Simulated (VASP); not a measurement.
A run of VASP 6.6.1 is set up as follows.

INCAR

```
SYSTEM = PtS
  PREC = Accurate
  ENCUT = 520
  EDIFF = 1E-6
  ISMEAR = 0
  SIGMA = 0.05
  LREAL = .FALSE.
  LASPH = .TRUE.
  NELM = 80
  ALGO = Normal
  ISIF = 2
  LWAVE = .FALSE.
  LCHARG = .FALSE.
  ISPIN = 2
  MAGMOM = 0.5 0
  LORBIT = 11
  LMAXMIX = 4
  NBANDS = 19
```

File KPOINTS:

```
Automatic mesh
0
G
  6 6 6
  0 0 0
```

File POSCAR:

```
PtS
1.0
    0.0000000000      2.8954083300      2.8954083300
    2.8954083300      0.0000000000      2.8954083300
    2.8954083300      2.8954083300      0.0000000000
Pt S
1 1
Direct
    0.0000000000      0.0000000000      0.0000000000
    0.2500000000      0.2500000000      0.2500000000
```

Potentials or basis: VASP PAW LDA potentials, release 64 (Pt, S).

Run with:

```console
$ cat potpaw_LDA.64/Pt/POTCAR potpaw_LDA.64/S/POTCAR > POTCAR
$ mpirun -np 1 vasp_std > vasp.out
```

(1) What does it give for the band gap on the k mesh?

(2) Estimate the pressure.

(3) Estimate the net moment.

## Answers

(1) none (metal or under the smearing width).

(2) -19.4 GPa.

(3) 0.00 μB per cell.

Caveat: so large a pressure means that the cell lies far from this level's equilibrium, or that cutoff or potentials fall short.

The LDA single point behind this (2 atoms in its input) took 14 s of wall time on one MPI rank of AMD EPYC 9R45 (Zen 5). The host was shared, so the time is rough.
